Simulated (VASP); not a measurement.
# CdS: infrared activities and static dielectric tensor

CdS, F-43m (no. 216), 2 atoms in the cell. PBEsol, infrared activities and static dielectric tensor; PAW potentials Cd, S (PBE set).

Geometry: relaxed with this functional.

## Input

INCAR:
```
SYSTEM = CdS
PREC = Accurate ; ENCUT = 500
EDIFF = 1E-8 ; ISMEAR = 0
SIGMA = 0.02 ; LREAL = .FALSE.
LASPH = .TRUE. ; ALGO = Normal
NELM = 120 ; LWAVE = .FALSE.
LCHARG = .FALSE. ; GGA = PS
IBRION = 8 ; NSW = 1
LEPSILON = .TRUE. ; KPAR = 2
```

KPOINTS:
```
Automatic mesh
0
Gamma
  14 14 14
  0 0 0
```

POSCAR:
```
CdS
1.0
    0.0000000000      2.9183265430      2.9183265430
    2.9183265430      0.0000000000      2.9183265430
    2.9183265430      2.9183265430      0.0000000000
Cd S
1 1
Direct
    0.0000000000      0.0000000000      0.0000000000
    0.7500000000      0.7500000000      0.7500000000
```

Commands:
```
cat potpaw_PBE.64/Cd/POTCAR potpaw_PBE.64/S/POTCAR > POTCAR
mpirun -np 2 vasp_std > vasp.out
```

## Result

- Static dielectric constant, mean: 9.93
- Ion-clamped dielectric constant, mean: 6.46

Zone-centre modes:

| cm⁻¹ | infrared activity (e²/amu) |
|---|---|
| 233.4 | 0.191 |
| 233.4 | 0.191 |
| 233.4 | 0.191 |

Born effective charges (e):

| atom | xx | yy | zz | largest off-diagonal |
|---|---|---|---|---|
| Cd1 | 2.19 | 2.19 | 2.19 | 0.00 |
| S2 | -2.19 | -2.19 | -2.19 | 0.00 |

Limits: the cell was relaxed beforehand at a higher cutoff and on a dense mesh; whether these settings would do for relaxing it wasn't tried.

VASP 6.6.1 took 502 s on 2 cores (Intel Xeon 6975P-C (Granite Rapids)), a shared host.
